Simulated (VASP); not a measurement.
# CsBr (zincblende): gaps by functional in VASP

```cif
data_structure
_symmetry_space_group_name_H-M 'P 1'
_symmetry_Int_Tables_number 1
_cell_length_a 5.7866
_cell_length_b 5.7866
_cell_length_c 5.7866
_cell_angle_alpha 60.000
_cell_angle_beta 60.000
_cell_angle_gamma 60.000
_cell_volume 137.01
loop_
_atom_site_label
_atom_site_type_symbol
_atom_site_fract_x
_atom_site_fract_y
_atom_site_fract_z
_atom_site_occupancy
Cs1 Cs 0.00000 0.00000 0.00000 1
Br1 Br 0.25000 0.25000 0.25000 1
```

All runs share this cell. Band v is the last that the valence electrons fill when counted band by band, and c is the next. A negative gap between them is a band overlap, as in a metal.

| level | gap (eV) | least direct gap (eV) | pressure (GPa) |
| --- | --- | --- | --- |
| PBE | 3.97 | 4.15 | 0.0 |
| r²SCAN | 4.55 | 4.73 | 0.0 |
| LDA | 3.75 | 3.95 | -0.9 |
| PBEsol | 4.04 | 4.23 | -0.4 |
| PBE with spin–orbit coupling | 3.85 | 4.01 | – |

Run times: 5 timed runs behind this (inputs of 2 atoms) needed 50 s to 7.8 min of wall time each (median 63 s), on one MPI rank of Intel Xeon Platinum 8488C. Of these: LDA single point, 50 s; r2SCAN single point, 3.9 min. Each time covers all that its run computed. The hosts were shared with other jobs.
